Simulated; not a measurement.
# What DFT gives for IrSe

```
CELL_PARAMETERS angstrom
2.70677 2.57572 0.00000
2.70677 -2.57572 0.00000
0.87957 0.00000 -10.04952
ATOMIC_POSITIONS crystal
Ir 0.80180 0.80180 0.35180
Ir 0.19820 0.19820 0.64820
Se 0.73110 0.73110 0.59710
Se 0.26890 0.26890 0.40290
```

Single point with r2SCAN, no spin polarisation. Cutoff 500 eV, PAW datasets, 9×9×4 Γ-centred k mesh, fermi-dirac filling (width 0.1 eV).

Task: Is the cell too large or too small?

Result: The pressure is -7.5 GPa (compression positive), so with the atoms held at these fractions the cell would first shrink; the forces are large, so a full relaxation may end otherwise. The principal stresses -9.0, -8.5, -5.0 GPa differ, so its shape would change too.

Task: Give the Bader charges.

Result: Bader charges in e: Ir +0.09, Se -0.09. In the mean Ir gives up most and Se takes most.

Task: Metal or insulator?

Result: It is a metal, with about 3.8 states/eV a cell as the mean within 0.25 eV of the Fermi level, mostly Ir d (62 %) and Se p (24 %).

Task: Is it stable against the elements?

Result: 0.88 eV an atom against the elements' usual phases (free molecules for gases, crystals otherwise, with no correction for O₂ or N₂), so at this geometry it isn't bound against them. Relaxing would lower it.

Task: What do density and ELF say about some of the short contacts?

Result: Ir–Se at 2.47 Å: least valence density 0.62 e/Å³ and ELF 0.49 there. Both are smooth PAW fields, read partly inside the augmentation spheres.

Task: Which atom feels the largest force, and which way?

Result: The largest is on Ir1 (and as large on other atoms): 2.34 eV/Å, components (0.23, 0.00, -2.33). It makes 9° with the line to a nearest neighbour, Se3 at 2.47 Å, pointing towards it.

Origin: a known structure type with other elements, at an estimated volume, so it need not be a known compound. Caveats: the exchange-correlation potential is rough where the density is thin; many states at the Fermi level without spin polarisation, so a magnetic state may lie lower; atoms or cell far from equilibrium.

The run behind this (4 atoms in its input) took 75 s of wall time on one thread (processor not recorded). The program was a development build.
